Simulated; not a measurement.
Theory: DFT PBE, scalar-relativistic, plane waves, PAW. All cells share a 420 eV cutoff and Γ-centred k meshes spaced at most about 0.3 Å⁻¹ (about 0.25 or finer for metals, 2π included). No spin polarisation.

The zero of energy is the elements' standard structures at the same level (O₂ as a molecule); no fitted shifts are applied.

These are static total energies at zero pressure. The comparison covers the computed candidates alone. No dispersion correction is applied, so the spacing and binding between layers, chains or molecules are poorly described. Spin–orbit coupling, which can matter for Hf, is left out. Kohn–Sham gaps at this level usually fall short of measured ones.

A search for HfO₃ gave 10 distinct relaxed structures. Coordination counts O atoms around Hf (those within 1.25 times the shortest such distance or 1.15 times the sum of covalent radii, 1.27 where that leaves under three). Cells relaxed within their symmetry can be saddle points.

**Question.** What is the best candidate for HfO₃?

**Answer.** The one with space group P2_1/m (No. 11), reached from: a known structure type. It has a = 4.085 Å, b = 3.239 Å, c = 7.850 Å, β = 96.1°, 12.9 Å³/atom, a gap of 3.40 eV on the mesh. Hf has 8 O at 2.14–2.21 Å; around O on its first site lie 1 O at 1.50 Å and 2 Hf at 2.14 Å; O on its second site has 4 Hf at 2.20–2.21 Å; O on its third site is surrounded by 1 O at 1.50 Å and 2 Hf at 2.15 Å. Its energy over the elements is −2.385 eV/atom. Whether it is stable depends on the other phases of the system, which aren't compared here. An observed structure of this formula, if there is one, may be missing.

```
CELL_PARAMETERS angstrom
4.08510 0.00000 0.00000
0.00000 3.23879 0.00000
-0.83280 0.00000 7.80618
ATOMIC_POSITIONS crystal
Hf 0.28025 0.75000 0.64884
Hf 0.71975 0.25000 0.35116
O 0.87285 0.75000 0.19913
O 0.12715 0.25000 0.80087
O 0.24147 0.25000 0.45767
O 0.75853 0.75000 0.54233
O 0.49484 0.25000 0.80144
O 0.50516 0.75000 0.19856
```

**Question.** How much higher is the P6_3/mmc structure with 9.3 Å³/atom and coordination Hf 12 (reached from: Ni3Sn (D0_19) type (P6_3/mmc))?

**Answer.** 0.78 eV/atom. It has no gap on its mesh.

**Question.** How much higher is the I4/mmm structure with 9.2 Å³/atom and coordination Hf 12 (reached from: ZnAg3 type (I4/mmm))?

**Answer.** 0.87 eV/atom. It has no gap on its mesh.
